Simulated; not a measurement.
# PtRh (Fm-3m): equation of state

Aim: energy against volume of PtRh in PBE, for its equilibrium volume and stiffness.

Everything below comes from runs of the program. Logs are shortened: lines on timing, memory, paths and dates and some standing lists are left out, and cuts for length are marked.

### 1 The crystal as given

Symmetry: Fm-3m, No. 225, cubic system. Conventional cell: a = 5.167 Å, b = 5.167 Å, c = 5.167 Å, α = 90.00°, β = 90.00°, γ = 90.00°. Rh (site symmetry m-3m) has 6 Pt at 2.58 Å as nearest neighbours. Pt (site symmetry m-3m) is surrounded by 6 Rh at 2.58 Å.

The cell was built by a generator and needn't be a form met in nature.

### 2 Equation of state, PBE

Potentials or basis: all-electron LAPW, scalar-relativistic.

No new run: the results of the series are fitted here.

What came out:

- Equilibrium volume: 17.26 Å³/atom
- Bulk modulus: 184 GPa
- Pressure derivative of the bulk modulus: 5.2

Energy against volume, from the lowest point:
```
volume (Å³/atom)  energy (meV/atom)
          16.206              41.75
          16.550              18.03
          16.895               4.51
          17.240               0.00
          17.585               3.45
          17.930              13.92
          18.275              30.58
```

The run has no spin-orbit coupling, so splittings on Pt are missing.

The PBE equation of state behind this (2 atoms in its input) took 2 min (wall time) on one thread of Arm Neoverse V2. The host was shared with other jobs. The program was a development build.
